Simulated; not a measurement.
Base run

Input (lattice in Å, positions in fractions of it; a bare `kind: paw` takes the build's default datasets)
```yaml
crystal:
  lattice:
    - [1.602386, -0.853057, 5.369988]
    - [-0.013356, 2.03766, 5.431259]
    - [-1.718683, -0.90478, 5.395851]
  atoms:
    - { symbol: Cu, position: [0.770895, 0.593098, 0.110432], spin: 0.5 }
    - { symbol: Ca, position: [1.286812, 1.042237, 0.623555] }
    - { symbol: O, position: [1.018904, 0.906787, 0.35303] }
    - { symbol: F, position: [0.488372, 0.32131, -0.120966] }
kpoints:
  mp_grid: { grid: [3, 3, 3] }
hamiltonian:
  xc: pbe
  pseudopotentials: { kind: paw }
  hubbard: { sites: [{ species: Cu, l: d, u_eff: 7.0 }] }
scf:
  occupations: { method: fermi_dirac, width: 0.15 }
output:
  forces: true
  stress: true
  eigenvalues: true
magnetization:
  spin_polarized: true
```

These are results of a development build, PBE+U, plane waves, PAW datasets (generated soft set 1), not measurements.

The cutoff used is 420 eV.

The stress includes the program's correction for the finite plane-wave basis.

The base run takes the build's default projectors for U.

It gives a pressure of 0.90 GPa and an rms force of 2.225 eV/Å.

(1) What changes with orthogonalised all-electron atomic projectors for U?

(2) What changes with atomic projectors for U?

## Answers

(1) The pressure increases by 0.04 GPa, the forces move by 16.7 meV/Å (rms).

(2) The pressure goes down by 0.07 GPa, the forces move by 76.7 meV/Å (rms).

All starting moments vanished in the run, so it ended non-magnetic; a magnetic state may lie lower. The k-mesh is coarse, so these values belong to this mesh and can lie far from the converged ones. The cell is a model and need not be the structure known for this compound.
